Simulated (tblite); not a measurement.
# GFN1-xTB (tblite) on MgCdTe2: a test of settings

Aim: start from a run with usual settings and see what each changed setting does to the results.

Method: GFN1-xTB (tblite), atoms fixed, no spin polarisation, in tblite 0.8.0.

## Step 1: The system as given

It takes space group P3m1 (No. 156, trigonal). Conventional cell: a = 4.607 Å, b = 4.607 Å, c = 7.519 Å, α = 90.00°, β = 90.00°, γ = 120.00°. Mg (site symmetry 3m) is surrounded by 4 Te at 2.80 to 2.81 Å. Cd (site symmetry 3m) has 4 Te at 2.84 Å as nearest neighbours. Around Te (site symmetry 3m) lie 1 Mg at 2.81 Å and 3 Cd at 2.84 Å. Around Te (site symmetry 3m) lie 3 Mg at 2.80 Å and 1 Cd at 2.84 Å.

As a file:

```
Mg Cd Te
1.0
     4.60695    0.00000    0.00000
    -2.30348    3.98974    0.00000
     0.00000    0.00000    7.51898
Mg Cd Te
1 1 2
Direct
  0.33333 0.66667 0.99734
  0.66667 0.33333 0.50199
  0.33333 0.66667 0.37075
  0.66667 0.33333 0.87991
```

The structure type (ordered alloy on wurtzite lattice) is imposed and need not be the compound's stable one.

## Step 2: The reference run

run.py

```python
import json
from ase import Atoms
from ase.build import make_supercell
from ase.units import Bohr, GPa, Hartree
from tblite.interface import Calculator

atoms = Atoms(['Mg', 'Cd', 'Te', 'Te'],
              cell=[[4.606952, -0.0, -0.0], [-2.303476, 3.989737, 0.0], [-0.0, 0.0, 7.518983]],
              scaled_positions=[[0.333333, 0.666667, -0.002656], [0.666667, 0.333333, 0.501994], [0.333333, 0.666667, 0.37075], [0.666667, 0.333333, 0.879912]],
              pbc=True)
cluster = make_supercell(atoms, [[3, 0, 0], [0, 3, 0], [0, 0, 2]])
calc = Calculator('GFN1-xTB', cluster.numbers, cluster.positions / Bohr, lattice=cluster.cell[:] / Bohr, periodic=cluster.pbc)
calc.set('temperature', 0.02 / Hartree)
calc.set('max-iter', 150)
res = calc.singlepoint()
levels = res.get('orbital-energies') * Hartree
nv = round(res.get('orbital-occupations').sum() / 2)
cells = len(cluster) // len(atoms)
out = {'energy_per_cell': res.get('energy') * Hartree / cells, 'homo': levels[nv - 1], 'lumo': levels[nv],
       'stress': (-res.get('virial') * Hartree / cluster.get_volume() / GPa).tolist(), 'charges': res.get('charges')[:len(atoms)].tolist(), 'electrons': 2 * nv / cells}
json.dump(out, open('results.json', 'w'))
for key, value in out.items():
    print(key, value)
```

Command:

```console
$ python run.py
```

Standard output:

```text
------------------------------------------------------------
  cycle        total energy    energy error   density error
------------------------------------------------------------
      1     -168.2911559010  -1.6802151E+02   6.1623785E-01
      2     -169.0365227989  -7.4536690E-01   2.9611714E-01
      3     -169.0277978363   8.7249626E-03   1.7517116E-01
      4     -169.1685194391  -1.4072160E-01   2.4466821E-02
      5     -169.1781981988  -9.6787597E-03   9.0444004E-04
      6     -169.1782059550  -7.7562245E-06   3.4296708E-04
      7     -169.1782060008  -4.5750483E-08   3.5017040E-05
      8     -169.1782060379  -3.7053269E-08   7.1604778E-06
------------------------------------------------------------

 total:                                   2.313 sec
energy_per_cell -255.75408174477292
homo -9.162387433485307
lumo -8.634828269459321
stress [[-1.7365672446587623, 4.7703056383639064e-05, -7.293250484470462e-06], [4.7703056383699203e-05, -1.7365071405056187, 4.380071211634252e-06], [-7.293250484592034e-06, 4.3800712116057375e-06, -1.8497024438193777]]
charges [0.20738648560736794, 0.11946728933159434, -0.14640553593625708, -0.18043392774911254]
electrons 16.0
```

It took 2.9 s on 1 thread of Arm Neoverse V1, shared host; peak memory 0.12 GiB.

Gap 0.53 eV; pressure -1.8 GPa. The 72 atoms of the cluster fold only a few k-points onto the zone centre, so gap and energy may not be converged in the cluster's size.

## Step 3: Change: accuracy = 0.01

run.py, as its differences from that of step 2:

```diff
@@ -14,2 +14,3 @@
 calc.set('max-iter', 150)
+calc.set('accuracy', 0.01)
 res = calc.singlepoint()
```

Command:

```console
$ python run.py
```

Standard output:

```text
------------------------------------------------------------
  cycle        total energy    energy error   density error
------------------------------------------------------------
      1     -168.2911559010  -1.6802151E+02   6.1623785E-01
      2     -169.0365227989  -7.4536690E-01   2.9611714E-01
      3     -169.0277978363   8.7249626E-03   1.7517116E-01
      4     -169.1685194391  -1.4072160E-01   2.4466821E-02
      5     -169.1781981988  -9.6787597E-03   9.0444004E-04
      6     -169.1782059550  -7.7562245E-06   3.4296708E-04
      7     -169.1782060008  -4.5750483E-08   3.5017040E-05
      8     -169.1782060379  -3.7053269E-08   7.1604778E-06
      9     -169.1782060411  -3.2599985E-09   1.1913866E-06
     10     -169.1782060412  -4.0103032E-11   2.1946554E-07
     11     -169.1782060412  -1.3358203E-12   5.8975570E-08
------------------------------------------------------------

 total:                                   2.455 sec
energy_per_cell -255.75408174976377
homo -9.162401267239016
lumo -8.634836854942979
stress [[-1.736564751138052, 4.770484260368269e-05, -7.293257955688702e-06], [4.770484260343727e-05, -1.7365046449226953, 4.3800771375765255e-06], [-7.293257955755558e-06, 4.3800771375252114e-06, -1.8496889880785692]]
charges [0.20738374661268721, 0.11946189942722518, -0.14641337896598736, -0.1804310333766464]
electrons 16.0
```

Run time: 3.1 s. Hardware: 1 thread of Arm Neoverse V1, shared host; peak memory 0.12 GiB.

Against the reference run the gap moves by 0.00 eV and the energy by 0.0 meV/atom.

## Step 4: Change: mixer-damping = 0.7

run.py, as its differences from that of step 3:

```diff
@@ -14,3 +14,3 @@
 calc.set('max-iter', 150)
-calc.set('accuracy', 0.01)
+calc.set('mixer-damping', 0.7)
 res = calc.singlepoint()
```

Command:

```console
$ python run.py
```

Standard output:

```text
------------------------------------------------------------
  cycle        total energy    energy error   density error
------------------------------------------------------------
      1     -168.2911559010  -1.6802151E+02   6.1623785E-01
      2     -167.0771792720   1.2139766E+00   3.3484141E-01
      3     -167.5004444894  -4.2326522E-01   3.1899125E-01
      4     -169.0907792252  -1.5903347E+00   6.9679916E-02
      5     -169.1753555797  -8.4576355E-02   1.2827493E-02
      6     -169.1769231976  -1.5676179E-03   8.8535054E-03
      7     -169.1781813473  -1.2581497E-03   1.2034650E-03
      8     -169.1782055893  -2.4241993E-05   1.2296192E-04
      9     -169.1782054945   9.4775316E-08   9.0673524E-05
     10     -169.1782060406  -5.4607551E-07   3.7302672E-06
------------------------------------------------------------

 total:                                   2.402 sec
energy_per_cell -255.75408174886627
homo -9.162401145111703
lumo -8.634840526982769
stress [[-1.7365589162292132, 4.7704465286723534e-05, -7.293187225002073e-06], [4.770446528650092e-05, -1.7364988104503298, 4.380035502239743e-06], [-7.293187224898673e-06, 4.380035502344999e-06, -1.8496824807793248]]
charges [0.20738220973892707, 0.11946179051794692, -0.14641297672398787, -0.18043420391699178]
electrons 16.0
```

Wall time 3 s (1 thread of Arm Neoverse V1, shared host); peak memory 0.12 GiB.

Against the reference run the gap moves by 0.00 eV and the energy by 0.0 meV/atom.

## Step 5: Change: temperature = 0.1

run.py, as its differences from that of step 4:

```diff
@@ -12,5 +12,4 @@
 calc = Calculator('GFN1-xTB', cluster.numbers, cluster.positions / Bohr, lattice=cluster.cell[:] / Bohr, periodic=cluster.pbc)
-calc.set('temperature', 0.02 / Hartree)
+calc.set('temperature', 0.1 / Hartree)
 calc.set('max-iter', 150)
-calc.set('mixer-damping', 0.7)
 res = calc.singlepoint()
```

Command:

```console
$ python run.py
```

Standard output:

```text
------------------------------------------------------------
  cycle        total energy    energy error   density error
------------------------------------------------------------
      1     -168.2912676903  -1.6802162E+02   6.1622793E-01
      2     -168.9933239210  -7.0205623E-01   2.8995739E-01
      3     -168.9841483543   9.1755667E-03   1.9456876E-01
      4     -169.1714221691  -1.8727381E-01   2.3154590E-02
      5     -169.1801065456  -8.6843766E-03   1.4873489E-03
      6     -169.1801294459  -2.2900230E-05   4.5284127E-04
      7     -169.1801293724   7.3431636E-08   1.0035898E-04
      8     -169.1801295597  -1.8726246E-07   1.7308783E-05
------------------------------------------------------------

 total:                                   2.308 sec
energy_per_cell -255.75698961673757
homo -9.162327421963129
lumo -8.616628430877531
stress [[-1.6474099519605496, 4.8892355571534075e-05, -7.667137470840319e-06], [4.8892355571495376e-05, -1.6473484555236289, 4.622940173316682e-06], [-7.667137470895007e-06, 4.622940173399137e-06, -1.7778545194051902]]
charges [0.20468112943542716, 0.11821852312324654, -0.1444009108067625, -0.17846428856773394]
electrons 16.0
```

Run time: 2.9 s. Hardware: 1 thread of Arm Neoverse V1, shared host; peak memory 0.12 GiB.

Against the reference run the gap moves by +0.02 eV and the energy by -0.7 meV/atom.

## Step 6: Change: charge = -2.0

run.py, as its differences from that of step 5:

```diff
@@ -11,4 +11,4 @@
 cluster = make_supercell(atoms, [[3, 0, 0], [0, 3, 0], [0, 0, 2]])
-calc = Calculator('GFN1-xTB', cluster.numbers, cluster.positions / Bohr, lattice=cluster.cell[:] / Bohr, periodic=cluster.pbc)
-calc.set('temperature', 0.1 / Hartree)
+calc = Calculator('GFN1-xTB', cluster.numbers, cluster.positions / Bohr, lattice=cluster.cell[:] / Bohr, charge=-2.0, periodic=cluster.pbc)
+calc.set('temperature', 0.02 / Hartree)
 calc.set('max-iter', 150)
```

Command:

```console
$ python run.py
```

Standard output:

```text
------------------------------------------------------------
  cycle        total energy    energy error   density error
------------------------------------------------------------
      1     -168.5027903607  -1.6823315E+02   6.2729682E-01
      2     -169.5612987635  -1.0585084E+00   2.9768054E-01
      3     -169.6056708660  -4.4372103E-02   1.7989194E-01
      4     -169.7683503969  -1.6267953E-01   2.6050941E-02
      5     -169.7766278106  -8.2774136E-03   8.9000159E-04
      6     -169.7766300371  -2.2264878E-06   3.9281004E-04
      7     -169.7766309921  -9.5505601E-07   5.3219801E-05
      8     -169.7766310589  -6.6841608E-08   7.7601387E-06
------------------------------------------------------------

 total:                                   2.319 sec
energy_per_cell -256.6587469812006
homo -7.6501761762807465
lumo -5.469738442463213
stress [[-0.9180731619936124, 3.721795049094026e-05, -9.204778731887272e-06], [3.721795049081714e-05, -0.9180249285841532, 5.615031301970645e-06], [-9.204778731902364e-06, 5.615031301951214e-06, -1.193549201220386]]
charges [0.16257903669904816, 0.15078280604473915, -0.20414720228094158, -0.22030643240079484]
electrons 16.11111111111111
```

It took 2.9 s on 1 thread of Arm Neoverse V1, shared host; peak memory 0.12 GiB.

A charged periodic cell is another system, so nothing is compared.

## Step 7: Change: cluster = 1x1x1

run.py, as its differences from that of step 6:

```diff
@@ -10,4 +10,4 @@
               pbc=True)
-cluster = make_supercell(atoms, [[3, 0, 0], [0, 3, 0], [0, 0, 2]])
-calc = Calculator('GFN1-xTB', cluster.numbers, cluster.positions / Bohr, lattice=cluster.cell[:] / Bohr, charge=-2.0, periodic=cluster.pbc)
+cluster = make_supercell(atoms, [[1, 0, 0], [0, 1, 0], [0, 0, 1]])
+calc = Calculator('GFN1-xTB', cluster.numbers, cluster.positions / Bohr, lattice=cluster.cell[:] / Bohr, periodic=cluster.pbc)
 calc.set('temperature', 0.02 / Hartree)
```

Command:

```console
$ python run.py
```

Standard output:

```text
------------------------------------------------------------
  cycle        total energy    energy error   density error
------------------------------------------------------------
      1     -8.410926831337  -8.3959467E+00   9.4249211E-01
      2     -8.515618675013  -1.0469184E-01   5.6786592E-01
      3     -8.422537913170   9.3080762E-02   7.3296683E-01
      4     -8.787290223662  -3.6475231E-01   3.8457861E-01
      5     -8.485557867891   3.0173236E-01   6.8135219E-01
      6     -8.661056623324  -1.7549876E-01   5.1890236E-01
      7     -8.687140640835  -2.6084018E-02   4.9100923E-01
      8     -8.550301092283   1.3683955E-01   6.4042221E-01
      9     -8.891824109876  -3.4152302E-01   2.0358954E-01
     10     -8.904007860402  -1.2183751E-02   2.1233506E-01
     11     -8.934267266749  -3.0259406E-02   4.6711100E-02
     12     -8.929649087584   4.6181792E-03   8.4447527E-02
     13     -8.931764061171  -2.1149736E-03   6.6664293E-02
     14     -8.924639021081   7.1250401E-03   1.0691556E-01
     15     -8.934120663475  -9.4816424E-03   4.9342893E-02
     16     -8.933883132899   2.3753058E-04   5.3124641E-02
     17     -8.936617263949  -2.7341311E-03   1.4328071E-02
     18     -8.936606425360   1.0838589E-05   1.5259722E-02
     19     -8.936846102179  -2.3967682E-04   1.1991527E-03
     20     -8.936823300427   2.2801752E-05   4.8278318E-03
     21     -8.936847565980  -2.4265553E-05   4.6388447E-04
     22     -8.936847481884   8.4095792E-08   5.3729669E-04
     23     -8.936847795268  -3.1338337E-07   4.4148499E-05
     24     -8.936847794833   4.3487702E-10   4.4188248E-05
     25     -8.936847796831  -1.9986697E-09   1.5336126E-05
------------------------------------------------------------

 total:                                   0.110 sec
energy_per_cell -243.1840152405941
homo -9.870612886068262
lumo -9.870612279738408
stress [[30.76912833580379, 2.535697890637435e-05, 2.7879027356641358e-05], [2.5356978906160852e-05, 30.769146360729586, -1.895878126166646e-05], [2.7879027356674382e-05, -1.8958781262573905e-05, 17.99152297137437]]
charges [0.26909475595996085, 0.17623248092778732, -0.1861847193269157, -0.2591425175608571]
electrons 16.0
```

Run time: 0.71 s. Hardware: 1 thread of Arm Neoverse V1, shared host; peak memory 0.095 GiB.

Against the reference run the gap moves by -0.53 eV and the energy by +3142.5 meV/atom. One cell at the zone centre alone can't describe the crystal.

## Step 8: Results

| change | ends | gap (eV) | energy (meV/atom) | pressure (GPa) | time |
| --- | --- | --- | --- | --- | --- |
| none | converged | 0.53 | 0 | -1.8 | 2.9 s |
| accuracy = 0.01 | converged | 0.00 | 0.0 | 0.0 | 3.1 s |
| mixer-damping = 0.7 | converged | 0.00 | 0.0 | 0.0 | 3 s |
| temperature = 0.1 | converged | +0.02 | -0.7 | +0.1 | 2.9 s |
| charge = -2.0 | converged | – | – | – | 2.9 s |
| cluster = 1x1x1 | converged | -0.53 | +3142.5 | +28.3 | 0.71 s |

The first row holds values, the others changes from it. Keys are the program's: temperature in eV (tblite) or K (CP2K), cutoffs in Ry, CUTOFP in Å. Among the numerical settings, cluster = 1x1x1 moves the energy most (+3142.5 meV/atom). The changed runs test settings; they are no properties of the crystal.
